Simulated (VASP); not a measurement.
ZrS2, 6 atoms in the cell. The cell holds a slab with vacuum, 6 atoms: a = 3.541 Å, b = 3.541 Å, c = 23.803 Å, α = 90.00°, β = 90.00°, γ = 120.00°. The cell was built by a generator and needn't be a form met in nature. The cell isn't the ideal one: upper layer slid by (1/6, 2/6) of the cell.

```yaml
Program: VASP 6.6.1
Task: single point
Functional: PBE
Dispersion: D3(BJ)
Potentials_or_basis: VASP PAW PBE potentials, release 64 (Zr_sv, S)
Cutoff: 520 eV
k_mesh: 9 × 9 × 1
Occupations: gaussian, width 0.05 eV
Spin: no spin polarisation
Dipole_correction: yes
Further_INCAR_settings: ALGO = Fast; EDIFF = 1e-06; NBANDS = 33
```

Potentials or basis: VASP PAW PBE potentials, release 64 (Zr_sv, S).

Launch:

```console
$ cat potpaw_PBE.64/Zr_sv/POTCAR potpaw_PBE.64/S/POTCAR > POTCAR
$ mpirun -np 1 vasp_std > vasp.out
```

Hardware: 1 thread of Intel(R) Xeon(R) Platinum 8488C (Sapphire Rapids), on a shared host.

Q: Estimate the wall time of this run.

A: It took 5.5 min on 1 thread of Intel(R) Xeon(R) Platinum 8488C (Sapphire Rapids), on a shared host, peak memory 0.47 GiB. Counts: scf iterations 25, k points 25.
